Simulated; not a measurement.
# Tl₂S: levels along high-symmetry lines

```xyz
3
Lattice="0.0000 3.6860 3.6860 3.6860 0.0000 3.6860 3.6860 3.6860 0.0000" Properties=species:S:1:pos:R:3 pbc="T T T"
S     0.0000    0.0000    0.0000
Tl    1.8430    1.8430    1.8430
Tl    5.5290    5.5290    5.5290
```

Atom numbers follow the list: S1, Tl2, Tl3.

The structure comes from a relaxation in the same program, started in the fluorite type, and has space group Fm-3m. Whether it is a known phase or the ground state wasn't checked.

Spin–orbit coupling is left out, though it moves levels of the heavy atoms by tenths of an eV or more.

These are results of DFT, PBE, all-electron LAPW, scalar-relativistic, not measurements.

Sampling and basis: a Γ-centred 10×10×10 k mesh, Fermi–Dirac smearing of 0.05 eV, basis error target 1 meV/atom, no spin polarisation.

Points in fractions of the reciprocal vectors of this cell: Γ (0, 0, 0), X (0.5, 0, 0.5), U (0.625, 0.25, 0.625), K (0.375, 0.375, 0.75), L (0.5, 0.5, 0.5), W (0.5, 0.25, 0.75). The path joins them by straight lines in the order Γ–X–U–K–Γ–L–W–X; legs that retrace an earlier one aren't tabulated. Energies are in eV from the Fermi level.

(1) List the levels at L between -5 and 5 eV.

(2) List the levels at W between -5 and 5 eV.

(3) List the levels at K between -5 and 5 eV.

(4) What is the band gap?

Answers

(1) -2.21 (×2), -0.27, 2.08 (×2), 3.01, 4.01, 4.71 (×2).

(2) -3.12, -0.96 (×2), 0.90, 1.63, 4.10 (×2).

(3) -2.71, -2.13, -0.31, 0.66, 2.48, 3.19, 4.70.

(4) None at this level of theory (metallic, semimetallic, or a small gap that the functional closes).

Cost: the run behind this (3 atoms in its input) needed 40 s of wall time on one thread of Arm Neoverse V2, with a peak memory of 0.43 GiB. Launch command: `dft run input.yaml --threads 1 --pin off --max-ram 4096MiB --backend cpu --events-out ev --progress --plain --runs-dir out`. The host was shared, and the program was a development build.
